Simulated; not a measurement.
# K2S: the cost of one run

Program: an electronic-structure code. Level of theory: DFT PBE, scalar-relativistic, plane waves, PAW. These are calculated values, not measurements.

## Step 1: The starting structure

The structure is cubic, space group Fm-3m (No. 225). Conventional cell: a = 7.414 Å, b = 7.414 Å, c = 7.414 Å, α = 90.00°, β = 90.00°, γ = 90.00°. Around K (site symmetry -43m) lie 4 S at 3.21 Å. S (site symmetry m-3m) has 8 K at 3.21 Å as nearest neighbours.

Structure file:

```cif
data_structure
_symmetry_space_group_name_H-M 'P 1'
_symmetry_Int_Tables_number 1
_cell_length_a 5.2424
_cell_length_b 5.2424
_cell_length_c 5.2424
_cell_angle_alpha 60.000
_cell_angle_beta 60.000
_cell_angle_gamma 60.000
_cell_volume 101.88
loop_
_atom_site_label
_atom_site_type_symbol
_atom_site_fract_x
_atom_site_fract_y
_atom_site_fract_z
_atom_site_occupancy
K1 K 0.75000 0.75000 0.75000 1
K2 K 0.25000 0.25000 0.25000 1
S1 S 0.00000 0.00000 0.00000 1
```

This is candidate A: structure listed in a database for this formula (Fm-3m, No. 225).

(A quick probe on a coarse mesh, which set the mesh and smearing, is not shown.)

## Step 3: The relaxation (candidate A)

input.yaml

```yaml
crystal:
  lattice:
    - [0.0, 3.7069394613, 3.7069394613]
    - [3.7069394613, 0.0, 3.7069394613]
    - [3.7069394613, 3.7069394613, 0.0]
  atoms:
    - { symbol: K, position: [0.75, 0.75, 0.75] }
    - { symbol: K, position: [0.25, 0.25, 0.25] }
    - { symbol: S, position: [0.0, 0.0, 0.0] }
basis:
  ecutwfc: 420
kpoints:
  mp_grid: { grid: [6, 6, 6] }
hamiltonian:
  xc: pbe
scf:
  occupations: { method: gaussian, width: 0.02 }
output:
  forces: true
  stress: true
  eigenvalues: true
relax:
  adjacent_minimum: "off"
  f_tol: 0.01
  max_steps: 80
  cell: { stress_tol: 0.05 }
```

Run with:

```sh
dft run input.yaml --threads 1 --pin off --max-ram 2560MiB --backend cpu --events-out ev --progress --plain --runs-dir out
```

What time and memory should one allow on 1 thread of Intel Xeon Platinum 8375C at 2.90GHz (Ice Lake), shared host?

About 6.1 s, with a peak of 0.39 GiB.
